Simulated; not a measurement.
Theory: DFT PBE, scalar-relativistic, plane waves, PAW. All cells share a 420 eV cutoff and Γ-centred k meshes spaced at most about 0.3 Å⁻¹ (about 0.25 or finer for metals, 2π included). No spin polarisation.

These are static total energies at zero pressure.

Question: Order these relaxed structures of TaAl₅N₆ by energy, lowest first, with the energy over the lowest of them.
A.

```
CELL_PARAMETERS angstrom
2.87097 0.00000 0.00000
-1.43549 2.48633 0.00000
0.00000 0.00000 15.16391
ATOMIC_POSITIONS crystal
Ta 0.00000 0.00000 0.50000
Al 0.00000 0.00000 0.83891
Al 0.00000 0.00000 0.16109
Al 0.00000 0.00000 0.00000
Al 0.00000 0.00000 0.32230
Al 0.00000 0.00000 0.67770
N 0.33333 0.66667 0.91948
N 0.33333 0.66667 0.24149
N 0.33333 0.66667 0.60058
N 0.66667 0.33333 0.08052
N 0.66667 0.33333 0.39942
N 0.66667 0.33333 0.75851
```

B.

```
CELL_PARAMETERS angstrom
2.86728 0.00000 0.00000
-1.43364 2.48314 0.00000
0.00000 0.00000 15.83853
ATOMIC_POSITIONS crystal
Ta 0.00000 0.00000 0.50000
Al 0.00000 0.00000 0.67370
Al 0.00000 0.00000 0.83695
Al 0.00000 0.00000 0.00000
Al 0.00000 0.00000 0.16305
Al 0.00000 0.00000 0.32630
N 0.66667 0.33333 0.59193
N 0.66667 0.33333 0.75413
N 0.66667 0.33333 0.91804
N 0.66667 0.33333 0.08196
N 0.66667 0.33333 0.24587
N 0.66667 0.33333 0.40807
```

Answer: A (0 meV/atom), B (348 meV/atom). Forms: A P-3m1; B P-6m2. Counting N atoms around Al and Ta (those within 1.25 times the shortest such distance or 1.15 times the sum of covalent radii, 1.27 where that leaves under three): A has Ta 6, Al 6; B has Ta 6, Al 6. Both come from invented guesses. The lowest form computed isn't among them: it has Ta and Al ordered on rock salt sites, space group P4/mmm (No. 123), 9.0 Å³/atom and lies 26 meV/atom below the best shown.

These runs have no spin–orbit coupling, which can matter for Ta. Cells relaxed within their symmetry can be saddle points. Some candidate types were left out of the draw beforehand, so a known form may be missing.
